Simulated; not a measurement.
# Rb2CO3 at a changed volume — O-17 NMR of the central transition

Cell: a structure deposited in the COD, relaxed with PBE at fixed cell and then changed (volume scaled by 1.02, ions relaxed).

Space group P2_1/c (No. 14); a = 5.9134, b = 10.1961, c = 7.3556 Å, β = 97.29°.

```
site  Wyckoff  site symmetry       x       y       z
 Rb1       4e              1  0.2604  0.7705  0.5266
 Rb5       4e              1  0.2417  0.4179  0.6949
   C       4e              1  0.2479  0.4171  0.2552
 O13       4e              1  0.0666  0.3487  0.2752
 O17       4e              1  0.2610  0.5385  0.3110
 O21       4e              1  0.4155  0.3643  0.1832
```

One atom of each set is listed.

Level of theory: DFT, PBE, plane waves and PAW, scalar-relativistic, 420 eV cutoff, Γ-centred 4×2×3 k-points, Fermi–Dirac smearing 0.02 eV.

O-17 has I = 5/2 and Q = -25.58 mb (Pyykkö 2018); at 14.1 T its Larmor frequency is ν₀ = 81.4 MHz. Only the quadrupole interaction is simulated: positions count from each site's isotropic chemical shift, and J coupling is left out, as are shift anisotropy and dipolar coupling, which fast spinning averages.

Problem. Give C_Q, η, the quadrupolar product P_Q = |C_Q|(1 + η²/3)^½, the second-order isotropic shift and the breadth of the pattern (fast magic-angle spinning) for each O site.

Solution. 

| site | first shell | C_Q (MHz) | η | P_Q (MHz) | δ_QIS (ppm) | breadth (kHz) |
| --- | --- | --- | --- | --- | --- | --- |
| O13 | 1 C at 1.30 Å; also 5 Rb at 2.84–3.21 Å | 7.39 | 0.97 | 8.46 | -64.8 | 11.6 |
| O17 | 1 C at 1.30 Å; also 5 Rb at 2.85–3.10 Å | 7.38 | 0.99 | 8.49 | -65.2 | 11.6 |
| O21 | 1 C at 1.30 Å; also 4 Rb at 2.78–3.06 Å | 7.42 | 0.94 | 8.43 | -64.4 | 11.6 |

δ_QIS = −(ν_Q²/30ν₀²)[I(I+1) − 3/4](1 + η²/3) × 10⁶ ppm with ν_Q = 3|C_Q|/[2I(2I−1)]; it falls as 1/B₀² in ppm, and the breadth as 1/B₀ in kHz.

Run time: the run behind this (24 atoms in its input) took 65 s of wall time on 4 threads of Arm Neoverse V1. Launch command: `dft run input.yaml --threads 4 --pin off --max-ram 8192MiB --backend cpu --events-out ev --progress --plain --runs-dir out`. The host was shared, and the program was a development build.
